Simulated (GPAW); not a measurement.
# wurtzite (ZnO)₁₋ₓ(CdO)ₓ at x = 0.125: the O K absorption edge, part 3 of 3

What does the O K edge look like in wurtzite (ZnO)₁₋ₓ(CdO)ₓ at x = 0.125?

GPAW 26.7.0; X-ray absorption from dipole matrix elements to empty bands, plane-wave PAW PBE.

So far. Step 5 (Spectrum with XCH, O atom 2): Main maxima below 24 eV (height): 4.6 eV (1.92), 6.8 eV (2.90) and 12.4 eV (1.09). A K edge sees empty p states on the absorber. Step 5 (Spectrum with XCH, O atom 2): The total-energy difference is 538.64 eV. One term is added: -8.91 eV, since the hole is spin-paired here and a spin-polarised one costs that much less in the free atom (computed apart). The photon energy is then 529.73 eV. The functional leaves an error of a few eV in such absolute values.

## 7. Spectrum with XCH, Zn atom 1

The holes are 5.3 Å apart. The excited electron is kept in the cell, where it fills the lowest empty states and screens the hole. After the field has converged, empty bands are computed with the density fixed and the dipole matrix elements are summed.

The absorber has 2 O at 1.99 Å and 2 O at 2.00 Å (tetrahedral).

xas.py

```python
import numpy as np
from ase import Atoms
from ase.parallel import parprint, paropen
from gpaw import GPAW, PW, FermiDirac, Mixer, MixerDif, setup_paths
from gpaw.test import gen
setup_paths.insert(0, '.')
gen('Zn', name='fch1s', xcname='PBE', corehole=(1, 0, 1), write_xml=True)
from gpaw.mpi import world
world.barrier()

atoms = Atoms('ZnOCdOZnOZnOZnOZnOZnOZnO',
    cell=[[6.6025, 0, 0],
     [0, 5.717933, 0],
     [0, 0, 5.288625]],
    scaled_positions=[[0.9995323, 0.9902381, 0.0016374],
     [0.9997779, 0.3319571, 0.0825377],
     [0.0003577, 0.332271, 0.5036511],
     [0.9998252, 0.9677216, 0.6261782],
     [0.2560198, 0.5025973, 0.0021806],
     [0.2521883, 0.833691, 0.122833],
     [0.2564841, 0.8335775, 0.500113],
     [0.2709249, 0.5119391, 0.6286666],
     [0.4993566, 0.000033, 0.9993043],
     [0.5001666, 0.3292602, 0.1226606],
     [0.5006264, 0.331186, 0.4987803],
     [0.4994338, 0.0052234, 0.622709],
     [0.7437468, 0.5034749, 0.0020886],
     [0.7469088, 0.8343293, 0.1229838],
     [0.7427657, 0.8344991, 0.5001209],
     [0.7299393, 0.5125873, 0.6284399]],
    pbc=True)
atoms.calc = calc = GPAW(legacy_gpaw=True, mode=PW(500, force_complex_dtype=True), xc='PBE', setups={0: 'fch1s'},
    kpts={'size': (3, 3, 3), 'gamma': True}, occupations=FermiDirac(0.04),
    charge=-1, mixer=Mixer(0.1, 5, 50), maxiter=150,
    convergence={'density': 0.0001, 'eigenstates': 1e-6}, txt='scf.txt')
energy = atoms.get_potential_energy() + calc.get_reference_energy()
ef = calc.get_fermi_level()
out = dict(energy=energy, fermi=ef, forces=atoms.get_forces().tolist())
parprint(f'all-electron energy {energy:.4f} eV, Fermi level {ef:.4f} eV')
ev = np.array([[calc.get_eigenvalues(k, s) for k in range(len(calc.get_ibz_k_points()))] for s in range(calc.get_number_of_spins())])
out['homo'], out['lumo'], out['counts'] = ev[ev < ef].max(), ev[ev > ef].min(), sorted(set((ev < ef).sum((0, 2)).tolist()))
out['filled'] = (ev[:, 0] < ef).sum(1).tolist()

from ase.units import Ha
from gpaw.xas import dipole_matrix_elements
nb = int(calc.get_number_of_electrons() / 2) + 104
top, nb = nb, nb + 8 + nb // 12
nscf = calc.fixed_density(kpts={'size': (4, 4, 4), 'gamma': True}, nbands=nb,
    convergence={'bands': top, 'eigenstates': 5e-3}, maxiter=60, txt='nscf.txt')
cell = atoms.cell.array
ops = [cell.T @ U.T @ np.linalg.inv(cell.T) for U in nscf.wfs.kd.symmetry.op_scc]
filled = [72]  # bands filled in the ground state, by spin
E = np.arange(-6, 30, 0.1)
fwhm = np.interp(E, [4, 25], [1.67, 3.5])
Y, X, zero, highest = 0, 0, 1e9, 1e9
for spin in range(nscf.get_number_of_spins()):
    wfs = nscf.wfs
    mine = wfs.bd.get_slice()  # this rank's bands
    A = dipole_matrix_elements(wfs.setups[0])
    eps = np.zeros((wfs.kd.nibzkpts, nb))
    d = np.zeros((3, A.shape[1], wfs.kd.nibzkpts, nb), complex)
    for kpt in wfs.kpt_u:
        if kpt.s == spin and 0 in kpt.P_ani:
            eps[kpt.k, mine] = kpt.eps_n * Ha
            d[:, :, kpt.k, mine] = (kpt.weight * wfs.nspins / 2) ** 0.5 * np.inner(A, kpt.P_ani[0])
    world.sum(eps)
    world.sum(d)
    T = np.einsum('amkn,bmkn->abkn', d, d.conj()).real
    T = sum(np.einsum('ai,ijkn,bj->abkn', R, T, R) for R in ops) / len(ops)
    empty = np.ones_like(eps, bool) & (np.arange(nb) >= filled[spin])
    zero, highest = min(zero, eps[empty].min()), min(highest, eps[:, top - 1].min())
    lines = [(eps, T, empty)] if spin == 0 else lines + [(eps, T, empty)]
for eps, T, empty in lines:
    f = np.einsum('aakn->akn', T).reshape(3, -1)
    x = eps.ravel() - zero
    w = np.interp(x, E, fwhm) / 2.35482
    g = np.exp(-0.5 * ((E[:, None] - x) / w) ** 2) / (w * (2 * np.pi) ** 0.5)
    Y = Y + (f * empty.ravel()) @ g.T
    X = X + (f * ~empty.ravel()) @ g.T
out.update(E=E.round(2).tolist(), xas=Y.tolist(), xes=X.tolist(), zero=zero, valid=highest - zero, nk=len(eps), nb=nb)
for i in range(0, len(E), 10):
    parprint(f'{E[i]:7.2f}', *(f'{v:10.3e}' for v in Y[:, i]))
import json
with paropen('out.json', 'w') as f:
    json.dump(out, f)
```

Run with:

```bash
> OMP_NUM_THREADS=1 mpirun -n 4 gpaw python xas.py
```

Numbers of over 12 decimals in the logs are rounded to 6 here.

The log of the run:

```text
Input parameters:
  charge: -1
  convergence: {density: 0.0001,
                eigenstates: 1e-06}
  kpts: {gamma: True,
         size: (3, 3, 3)}
  maxiter: 150
  mixer: {backend: pulay,
          beta: 0.1,
          method: separate,
          nmaxold: 5,
          weight: 50}
  mode: {ecut: 500.0,
         force_complex_dtype: True,
         name: pw}
  occupations: {fixmagmom: False,
[...]
*d    :    -0.022506
--------------------------------

Diagonalizing with gridspacing h=0.050

state   all-electron     PAW
-------------------------------
4s:      -0.591866    -0.592148
4p:      -0.335189    -0.335391
3d:      -1.022506    -1.022962
*f:                   -0.019081
-------------------------------
all-electron energy -500907.3105 eV, Fermi level 6.5010 eV
[...]
28.00  1.109e-07  1.248e-07  1.447e-07
  29.00  1.148e-07  1.271e-07  1.376e-07
[key lines of the parts left out:]
Converged after 13 iterations.
Dipole moment: (0.149934, 10.299976, -8.023230) |e|*Ang
Free energy:    -76.865188
Fermi level: 6.50105
```

The job ended after 3.3 min (4 MPI ranks of Arm Neoverse V2, shared host; peak memory 0.6 GiB).

The Zn K spectrum, Zn atom 1, excited-electron core hole (neutral cell) (energy from the bottom of the conduction band, which holds the excited electron; intensity scaled to a mean of 1 over the first 20 eV):

```
E (eV)  isotropic  ε ∥ x  ε ∥ y  ε ∥ z
 -2.00       0.00   0.00   0.00   0.00
 -1.25       0.00   0.00   0.00   0.00
 -0.50       0.00   0.00   0.00   0.00
  0.25       0.00   0.00   0.00   0.00
  1.00       0.01   0.01   0.01   0.01
  1.75       0.03   0.02   0.03   0.05
  2.50       0.08   0.06   0.08   0.11
  3.25       0.20   0.18   0.21   0.22
  4.00       0.42   0.41   0.41   0.44
  4.75       0.67   0.66   0.64   0.71
  5.50       0.89   0.84   0.88   0.94
  6.25       1.13   1.03   1.12   1.25
  7.00       1.33   1.21   1.23   1.57
  7.75       1.36   1.20   1.22   1.66
  8.50       1.38   1.18   1.22   1.75
  9.25       1.62   1.51   1.47   1.88
 10.00       1.98   2.18   2.05   1.70
 10.75       2.21   2.72   2.58   1.33
 11.50       2.16   2.69   2.65   1.15
 12.25       1.85   2.14   2.22   1.19
 13.00       1.48   1.50   1.57   1.37
 13.75       1.21   1.04   1.05   1.54
 14.50       1.02   0.78   0.75   1.53
 15.25       0.84   0.62   0.62   1.29
 16.00       0.71   0.56   0.58   0.99
 16.75       0.65   0.58   0.59   0.79
 17.50       0.68   0.66   0.65   0.72
 18.25       0.78   0.79   0.75   0.78
 19.00       0.93   0.95   0.89   0.95
 19.75       1.10   1.12   1.04   1.15
 20.50       1.22   1.24   1.15   1.27
 21.25       1.26   1.29   1.22   1.26
 22.00       1.21   1.26   1.23   1.14
 22.75       1.13   1.19   1.21   1.00
 23.50       1.05   1.10   1.16   0.88
 24.25       0.98   1.03   1.10   0.82
 25.00       0.92   0.95   1.01   0.81
 25.75       0.86   0.86   0.91   0.82
 26.50       0.82   0.77   0.82   0.85
 27.25       0.79   0.71   0.78   0.88
 28.00       0.79   0.69   0.77   0.90
 28.75       0.79   0.70   0.79   0.87
 29.50       0.78   0.74   0.79   0.81
```

Main maxima below 29 eV (height): 11.0 eV (2.23) and 21.2 eV (1.26). 

The total-energy difference is 9691.23 eV. One term is added: -30.96 eV, since the hole is spin-paired here and a spin-polarised one costs that much less in the free atom (computed apart). The photon energy is then 9660.27 eV. The tabulated edge of the element is 9659 eV. The functional leaves an error of a few eV in such absolute values.

## 8. Summary of results

| Item | Value |
| --- | --- |
| absorber and edge | O K, atom 2 of the ground-state input (counted from 1) |
| surroundings | 3 Zn at 2.00 Å and 1 Cd at 2.23 Å (distorted tetrahedral) |
| highest intensity below 16 eV | 6.8 eV above the zero, height 2.90 |
| photon energy of the zero, with the added terms | 529.7 eV (raw 538.6 eV; uncertain by a few eV) |

**Reading.** The O K edge of atom 2, with 3 Zn at 2.00 Å and 1 Cd at 2.23 Å (distorted tetrahedral), has its highest intensity of the first 16 eV at 6.8 eV above the zero, near 537 eV in photon energy (uncertain by a few eV), 2.9 times the mean level of the first 20 eV (Gaussian full width 0.9 eV up to 4 eV, rising linearly to 3.5 eV at 25 eV). At the O K edge of atom 2 polarisation matters most near 7.1 eV, where the curves differ by 2.1 on this scale. The holes are only 5.3 Å apart, so the shape is probably not converged with cell size; no larger cell was run here. The mesh is coarse (0.30 Å⁻¹ between points), so small maxima may be mesh ripples. Lifetime broadening is put in by hand, and intensities beyond about 20 eV depend on it and on the partial waves.

[Banner, clock and machine lines of the logs are left out without a mark of their own.]

[Logs are printed without paths, hosts, clocks, repeated set-up lines and the standing remarks that a program may print on its own settings, such as how far it seeks lower states.]

[Hosts, paths, dates, database ids (printed as entryN), source tags and the programs' standing remarks are cut or masked in the printed files.]

[Lists of maxima count a maximum above −3 eV only where it reaches 4 % of the highest in the window and stands out from its surroundings by 2 % of it (1.5 % where it reaches 55 %); shoulders and weaker maxima are passed over, and of the rest the first, up to two pre-edge ones and the few strongest are named.]
